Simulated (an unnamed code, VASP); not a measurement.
# Two plane-wave programs on P

```
CELL_PARAMETERS angstrom
3.27323 0.00000 0.00000
-1.63662 2.83470 0.00000
0.00000 0.00000 28.00000
ATOMIC_POSITIONS crystal
P 0.33333 0.66667 0.52184
P 0.66667 0.33333 0.47816
```

The cell was built by a generator and needn't be a form met in nature.

Alike in both runs: functional r2SCAN; k mesh 9 × 9 × 1; occupations gaussian, width 0.02 eV; no spin polarisation.

The unnamed code relaxed the structure, and its values are those at the end. VASP's run is a single point on that final structure, the one shown.

|  | VASP | unnamed code |
| --- | --- | --- |
| version | VASP 6.6.1 | unnamed code |
| potentials or method | VASP PAW PBE potentials, release 64 (P) | scalar-relativistic, plane waves, PAW |
| plane-wave cutoff (eV) | 520 | 500 |
| valence electrons in the cell | 10 | 10 |

The unnamed code gave:

- gap on the k mesh at the Fermi level (eV): 2.19
- least direct gap on the mesh (eV): 2.43
- rms of the force components (eV/Å): 0.001

Problem. Which values does VASP return?

Solution. gap on the k mesh at the Fermi level (eV): 2.22; least direct gap on the mesh (eV): 2.46; rms of the force components (eV/Å): 0.083.

Caveats: the PAW data sets were made with another functional, which shifts forces and pressure a little (VASP). r2SCAN opens gaps a little over a GGA but as a rule still falls short of measured ones.

Cost of the runs:

|  | unnamed code | VASP |
| --- | --- | --- |
| wall time | 6.4 s | not given |
| run on | 1 thread | 1 core |
| processor | AMD EPYC 9R45 (Zen 5) | Intel Xeon Platinum 8488C (Sapphire Rapids) |
| launch command | `dft run input.yaml --threads 1 --pin off --max-ram 3072MiB --backend cpu --events-out ev --progress --plain --runs-dir out` | `mpirun -np 1 vasp_std > vasp.out` |

Each run was timed once on a host shared with other jobs, which can slow it. The unnamed code's time covers its whole relaxation, of 2 steps. The unnamed code was a development build. These times show the scale of the cost.
